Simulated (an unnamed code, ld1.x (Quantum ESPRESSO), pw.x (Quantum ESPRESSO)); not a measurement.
**Equation-of-state test of one RRKJ potential (vanadium (V))**

```json
{
 "Element": "V (Z = 23)",
 "Generator": "ld1.x (Quantum ESPRESSO) 7.5",
 "Type": "norm-conserving RRKJ (Kleinman–Bylander form)",
 "Functional": "PBEsol",
 "Relativity": "scalar-relativistic",
 "Frozen core": "[Ar]",
 "Valence charge": "5",
 "Reference configuration": "3d3 4s2 4p0",
 "Partial waves": "4p (bound, empty): rc 3.75 bohr; 3d (bound): rc 2.40 bohr; 4s (bound): rc 2.55 bohr",
 "Local potential": "the s channel",
 "Core correction": "Bessel-smoothed model core inside 1.60 bohr"
}
```

Atomic tests: cutoffs needed: 30 Ry and 40 Ry (the cutoffs (Ry, on a coarse ladder) from which the occupation-weighted sum of valence levels, in a spherical-Bessel basis at the reference potential, stays within 10 and 1 mRy of its value at 400 Ry); ghost test: no extra level below or beside the all-electron valence levels (p, d, s, f tested) (spherical-Bessel basis up to 400 Ry, 20 bohr box); configuration tests: 1 of 7 tests not solved or not reliable.

Crystal test: fcc V in pw.x 7.5, no spin, 15³ k-points, Fermi–Dirac smearing 0.01 Ry, cutoffs 50/200 Ry. The reference is all-electron LAPW (unnamed code) with the same functional, mesh and smearing; V0 and B0 come from Birch–Murnaghan fits to the pressures at five volumes. Errors are pseudo minus all-electron; Δ is the rms difference of the E(V) curves that follow from these fits, minima aligned, over ±6 % about the mean V0. Mesh and smearing are coarse, so the numbers serve the comparison and aren't converged zero-temperature values; the lattice is a test structure that the element need not adopt.

All-electron: a0 = 3.773 Å (V0 = 13.42 Å³/atom), B0 = 187.5 GPa.

How far does the potential miss the all-electron equation of state?

mean pressure error (GPa): +13.91. The pressure does not cross zero within the volumes sampled, so no fit is given. The largest radius (3.75 bohr) exceeds half the bond length (2.52 bohr), so the spheres overlap, which is one possible source of error among others. This is a poor potential for the solid. Atomic configuration tests: 1 of 7 tests not solved or not reliable.

| V (Å³/atom) | P all-electron (GPa) | P pseudo (GPa) |
| --- | --- | --- |
| 12.769 | 10.32 | 26.53 |
| 13.105 | 4.72 | 19.70 |
| 13.441 | -0.24 | 13.59 |
| 13.777 | -4.64 | 8.13 |
| 14.113 | -8.53 | 3.25 |

At the middle volume, how do free energy and pressure move when the wave cutoff is lowered (ecutrho kept at four times it)?

```json
{"cutoff (Ry)": "22", "shift of F (meV/atom)": "+2890.3", "shift of P (GPa)": "-181.96"}
{"cutoff (Ry)": "30", "shift of F (meV/atom)": "+62.4", "shift of P (GPa)": "-7.48"}
{"cutoff (Ry)": "40", "shift of F (meV/atom)": "+14.4", "shift of P (GPa)": "-0.73"}
```

Input at the middle volume:

```
&control
  calculation='scf', prefix='x', pseudo_dir='./', outdir='./tmp', tstress=.true., disk_io='none'
/
&system
  ibrav=0, nat=1, ntyp=1, ecutwfc=50, ecutrho=200, nbnd=9,
  occupations='smearing', smearing='fd', degauss=0.01
/
&electrons
  conv_thr=1e-09, mixing_beta=0.4, electron_maxstep=70
/
ATOMIC_SPECIES
V 1.0 V.UPF
CELL_PARAMETERS angstrom
  0.00000000 1.88712439 1.88712439
  1.88712439 0.00000000 1.88712439
  1.88712439 1.88712439 0.00000000
ATOMIC_POSITIONS crystal
V 0.0000 0.0000 0.0000
K_POINTS automatic
15 15 15 0 0 0
```

```bash
pw.x < V.scf.in > V.scf.out
```

Lines of the output:

```
Message from routine setup:
     using ibrav=0 with symmetry is DISCOURAGED, use correct ibrav instead
     lattice parameter (alat)  =       5.0433  a.u.
     unit-cell volume          =      90.7044 (a.u.)^3
     number of electrons       =         5.00
     number of Kohn-Sham states=            9
     kinetic-energy cutoff     =      50.0000  Ry
     charge density cutoff     =     200.0000  Ry
     scf convergence threshold =      1.0E-09
     Exchange-correlation= PBESOL
     number of k points=   120  Fermi-Dirac smearing, width (Ry)=  0.0100
     iteration #  1     ecut=    50.00 Ry     beta= 0.40
     total energy              =     -23.12310707 Ry
     estimated scf accuracy    <       0.02979328 Ry
     iteration #  2     ecut=    50.00 Ry     beta= 0.40
     total energy              =     -23.12460676 Ry
     estimated scf accuracy    <       0.00283657 Ry
     iteration #  3     ecut=    50.00 Ry     beta= 0.40
     total energy              =     -23.12499227 Ry
     estimated scf accuracy    <       0.00018577 Ry
     iteration #  4     ecut=    50.00 Ry     beta= 0.40
     total energy              =     -23.12499793 Ry
     estimated scf accuracy    <       0.00000681 Ry
     iteration #  5     ecut=    50.00 Ry     beta= 0.40
     total energy              =     -23.12499945 Ry
     estimated scf accuracy    <       0.00000026 Ry
     iteration #  6     ecut=    50.00 Ry     beta= 0.40
     total energy              =     -23.12499949 Ry
     estimated scf accuracy    <          5.2E-09 Ry
     iteration #  7     ecut=    50.00 Ry     beta= 0.40
     total energy              =     -23.12499949 Ry
     estimated scf accuracy    <          1.0E-09 Ry
     iteration #  8     ecut=    50.00 Ry     beta= 0.40
     the Fermi energy is    11.6779 ev
!    total energy              =     -23.12499949 Ry
     estimated scf accuracy    <          4.2E-11 Ry
     smearing contrib. (-TS)   =      -0.00761867 Ry
     The total energy is F=E-TS. E is the sum of the following terms:
     one-electron contribution =       8.57603741 Ry
     hartree contribution      =       0.45305608 Ry
     xc contribution           =     -16.07569655 Ry
     ewald contribution        =     -16.07077776 Ry
     convergence has been achieved in   8 iterations
          total   stress  (Ry/bohr**3)                   (kbar)     P=      135.90
     Message from routine punch:
     Nothing written, as per user request (disk_io='none')
```

The run at the middle volume (120 k-points, 8 iterations) took about 7.5 s on one core of a shared host (Neoverse-V1, 32 threads, 247 GiB, load 26).
